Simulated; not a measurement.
**Structure relaxation of Ti3P**

Level of theory: DFT PBE, scalar-relativistic, plane waves, PAW. Cutoff 420 eV, Γ-centred k mesh, Gaussian smearing, no spin polarisation in the final step.

Ti3P was placed on the BiF3 (D0_3) structure type (Fm-3m, No. 225), with P in place of Bi, Ti in place of F, at a guessed volume.

```
CELL_PARAMETERS angstrom
0.00000 3.26301 3.26301
3.26301 0.00000 3.26301
3.26301 3.26301 0.00000
ATOMIC_POSITIONS crystal
Ti 0.50000 0.50000 0.50000
Ti 0.25000 0.25000 0.25000
Ti 0.75000 0.75000 0.75000
P 0.00000 0.00000 0.00000
```

Cell and atoms relax at zero pressure; the relaxation can't lower the symmetry of the start. After a coarse first stage the cell is made exact in the group found at 0.06 Å.

Formation energies are uncorrected and refer to the elements' standard structures at the same level.

Describe the relaxed structure.

It keeps Fm-3m (No. 225). The result has the BiF3 (D0_3) structure. Conventional cell: a = 6.167 Å. Ti on Wyckoff site b (1 atom of the primitive cell) is coordinated by 8 Ti at 2.67 Å and 6 P at 3.08 Å; Ti on Wyckoff site c (2 atoms of the primitive cell) is coordinated by 4 P at 2.67 Å, 4 Ti at 2.67 Å and 6 Ti at 3.08 Å; around P lie 8 Ti at 2.67 Å and 6 Ti at 3.08 Å.

```cif
data_structure
_symmetry_space_group_name_H-M 'Fm-3m'
_symmetry_Int_Tables_number 225
_cell_length_a 6.1673
_cell_length_b 6.1673
_cell_length_c 6.1673
_cell_angle_alpha 90.000
_cell_angle_beta 90.000
_cell_angle_gamma 90.000
_cell_volume 234.58
loop_
_atom_site_label
_atom_site_type_symbol
_atom_site_symmetry_multiplicity
_atom_site_Wyckoff_symbol
_atom_site_fract_x
_atom_site_fract_y
_atom_site_fract_z
_atom_site_occupancy
Ti1 Ti 4 b 0.50000 0.00000 0.00000 1
Ti2 Ti 8 c 0.25000 0.75000 0.75000 1
P1 P 4 a 0.00000 0.00000 0.00000 1
```

What are its volume, energy, density and gap?

The volume per atom is 14.66 Å³ and the density is 4.94 g/cm³. The energy over the elements is -0.35 eV/atom and the gap on the 14×14×14 mesh is 0 eV (a metal).

The final run used a 14×14×14 mesh on its 4-atom cell and 0.10 eV smearing. The k mesh leaves about 4 meV/atom of noise in metals. A structure relaxed within its symmetry needn't be a true minimum. The steps took of the order of 50 core-seconds in all.

Cost: 4 runs of about 0.9 core-minutes in all, on Intel Xeon Platinum 8259CL (Skylake/Cascade Lake) (shared hosts).